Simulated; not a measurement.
## GePd under strain: ⁷³Ge nuclear quadrupole resonance

Cell: a structure deposited in the COD, relaxed with PBE at fixed cell and then changed (z stretched by 1 %, ions relaxed).

```yaml
crystal:
  lattice:
    - [5.78200, 0.00000, 0.00000]
    - [0.00000, 3.48100, 0.00000]
    - [0.00000, 0.00000, 6.32159]
  atoms:
    - { symbol: Ge, position: [0.81651, 0.75000, 0.57492] }
    - { symbol: Ge, position: [0.18349, 0.25000, 0.42508] }
    - { symbol: Ge, position: [0.68349, 0.25000, 0.07492] }
    - { symbol: Ge, position: [0.31651, 0.75000, 0.92508] }
    - { symbol: Pd, position: [0.99408, 0.75000, 0.18915] }
    - { symbol: Pd, position: [0.00592, 0.25000, 0.81085] }
    - { symbol: Pd, position: [0.50592, 0.25000, 0.68915] }
    - { symbol: Pd, position: [0.49408, 0.75000, 0.31085] }
```

Atoms are numbered from 1 in the order listed; like atoms form one site, named after its first atom.

Computed with an electronic-structure code: DFT, PBE, plane waves and PAW, scalar-relativistic, 420 eV cutoff, Γ-centred 8×13×8 k-points, Fermi–Dirac smearing 0.05 eV.

⁷³Ge: I = 9/2, Q = -196.0 mb (year-2017 value). Static lattice, zero field.

Task: The simulated lines lie at 1.49, 2.38, 3.65, 4.88 MHz. What are |C_Q|, η and |V_zz| at Ge?

Result: For I = 9/2 and η = 0 the lines are |C_Q|/24 times 1, 2, 3 and 4; η shifts the lowest up most. Here |C_Q| = 29.4 MHz, η = 0.16 and |V_zz| = 6.20 × 10²¹ V/m². The calculation gives V_zz negative; the lines don't show the sign. The site has 6 Pd at 2.50–2.65 Å, 2 Ge at 2.90 Å.

The run finds no gap above 0.1 eV (a metal, or nearly one), so the gradients can move by 10 % or more with the k-mesh. Without spin–orbit coupling (the program notes it for Pd) the gradients can shift by some per cent, and by up to a factor of two, as the program warns. At this changed cell the PBE pressure is 6 GPa.

The relaxation (2 steps) took 2.3 min of wall time (2.1 min of CPU time) and 1.6 GiB at its peak, on 1 thread of Intel Xeon Platinum 8488C (Sapphire Rapids) (x86_64; 16 cores open to the job, memory cap 3.0 GiB, no GPU), a shared host with a load of 0.4 a core.
